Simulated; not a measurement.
Theory: DFT PBE, scalar-relativistic, plane waves, PAW. Settings: cutoff 420 eV, Γ-centred meshes spaced at most about 0.3 Å⁻¹, and about 0.25 Å⁻¹ or finer for metals (2π included), Gaussian smearing. No spin polarisation.

Energies over the elements count from the elements' standard structures at the same level, with no fitted energy shifts.

All energies are static (0 K, no zero-point motion). The comparison covers the computed candidates alone. No dispersion correction is applied, so the spacing and binding between layers, chains or molecules are poorly described. Kohn–Sham gaps at this level usually fall short of measured ones. The reference form of Se is held partly by dispersion forces, which this level lacks.

A search for Be2Se3 gave 13 distinct relaxed structures. Coordination counts Se atoms around Be (those within 1.25 times the shortest such distance or 1.15 times the sum of covalent radii, 1.27 where that leaves under three; a slash parts the counts of unlike sites). Cells relaxed within their symmetry can be saddle points.

Q: What is the best candidate for Be2Se3?

A: The one with space group P1 (No. 1), reached from: a relaxed cell, shaken at random and relaxed again. It has a = 3.709 Å, b = 3.773 Å, c = 17.163 Å, α = 87.5°, β = 89.8°, γ = 60.6°, 20.9 Å³/atom, a gap of 1.01 eV on the mesh. Be on its first site is surrounded by 4 Se at 2.22–2.31 Å; Be on its second site is surrounded by 4 Se at 2.22–2.31 Å; Be on its third site is surrounded by 4 Se at 2.22–2.32 Å; Se on its first site is surrounded by 3 Be at 2.25–2.31 Å and 1 Se at 2.70 Å; 6 more sites not described. Its energy over the elements is −0.426 eV/atom. Whether it is stable depends on the other phases of the system, which aren't compared here. An observed structure of this formula, if there is one, may be missing.

```
Be Se
1.0
     3.70906    0.00000    0.00000
     1.85422    3.28565    0.00000
     0.07486    0.81340   17.14355
Be Se
4 6
Direct
  0.68851 0.92034 0.64558
  0.39530 0.91799 0.14549
  0.26210 0.28544 0.85532
  0.45159 0.28143 0.35526
  0.00213 0.27723 0.60618
  0.72636 0.27491 0.10613
  0.60709 0.59903 0.89377
  0.79152 0.59503 0.39377
  0.31719 0.94683 0.74933
  0.73757 0.94308 0.24918
```

Q: How much higher is the R3m structure with 18.3 Å³/atom and coordination Be 4/6 (reached from: a cell proposed by chemical analogy)?

A: 188 meV/atom. It has no gap on its mesh.

Q: How much higher is the P-4m2 structure with 20.6 Å³/atom and coordination Be 4 (reached from: a cell proposed by chemical analogy)?

A: 45 meV/atom. It has no gap on its mesh. It holds Se–Se pairs (shortest 2.36 Å).
